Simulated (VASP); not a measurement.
Runs of VASP 6.6.1 on ThSi. Symmetry: Fm-3m, No. 225, cubic system. Conventional cell: a = 6.044 Å, b = 6.044 Å, c = 6.044 Å, α = 90.00°, β = 90.00°, γ = 90.00°. Th (site symmetry m-3m) has 6 Si at 3.02 Å as nearest neighbours. Si (site symmetry m-3m) has 6 Th at 3.02 Å as nearest neighbours. The cell comes from a database or a generator and needn't be the stable form of this composition.

| cell | k mesh | gap on the mesh (eV) | pressure (GPa) |
| --- | --- | --- | --- |
| Fm-3m, 27.6 Å³/atom | 6 × 6 × 6 | none | -3.4 |
| Fm-3m, 26.56 Å³/atom | 10 × 10 × 10 | none | 0.1 |
| Fm-3m, 26.53 Å³/atom | 10 × 10 × 10 | none | (a) |
| Fm-3m, 28.85 Å³/atom | 6 × 6 × 6 | none | -6.5 |

Alike in all rows: task single point; level PBEsol; potentials or basis VASP PAW PBE potentials, release 64 (Th, Si); no spin polarisation; cutoff (eV) 520; smearing gaussian 0.05 eV.

**Question.** Estimate the missing entries.

**Answer.** (a) 0.2.

Caveats: the PAW data sets were made with another functional, which shifts forces and pressure a little; spin-orbit coupling is left out, which moves the levels of the heavy elements.

A k mesh can miss the band edges, and the runs leave out spin-orbit coupling on Th.

A gap of «none» marks a metal or a gap under the smearing width.

Time and hardware: 4 timed runs behind this (PBEsol single point; inputs of 2 atoms) took 17 to 34 s of wall time each, on one MPI rank of Intel Xeon Platinum 8259CL (Skylake/Cascade Lake). Launch command: `mpirun -np 1 vasp_std > vasp.out`. The hosts were shared with other jobs, which can slow a run.
